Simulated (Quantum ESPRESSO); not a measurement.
The system is AlP.

```xyz
2
Lattice="0.0000 2.8213 2.8213 2.8213 0.0000 2.8213 2.8213 2.8213 0.0000" Properties=species:S:1:pos:R:3 pbc="T T T"
Al    2.8213    2.8213    2.8213
P     0.0000    0.0000    0.0000
```

The cell was built by a generator and needn't be a form met in nature.

- Program: Quantum ESPRESSO 7.5
- Task: phonons
- Functional: LDA
- Potentials or basis: GBRV 1.5 LDA
- Cutoff: 612 eV
- Density cutoff: 4898 eV
- k mesh: 6 × 6 × 6, shifted
- Occupations: fermi-dirac, width 0.05 eV
- Spin: no spin polarisation
- Form of the LDA correlation: PZ81
- Mixing beta: 0.5
- Most SCF iterations: 120
- SCF threshold: 4e-10 Ry

The cell and the atoms were relaxed first, to 15.66 Å³/atom (a = 3.538 Å, b = 3.538 Å, c = 3.538 Å, α = 60.00°, β = 60.00°, γ = 60.00°), and the response was taken there.

**Question.** Where do the zone-centre optical modes lie?

**Answer.** T1u at 246 cm⁻¹ (IR).

Optical modes at Γ, degenerate ones joined:
| cm⁻¹ | components | symmetry | active in |
| --- | --- | --- | --- |
| 246 | 3 | T1u | IR |

Caveat: the k mesh is coarse; the mesh is thin for the phonons of a metal; the volume moved by over 15 % at a fixed basis, so the end points are rough.

Time and hardware: the LDA phonon run behind this took 1.9 min (wall time) on one thread of Arm Neoverse V2. The host was shared with other jobs, which can slow a run.
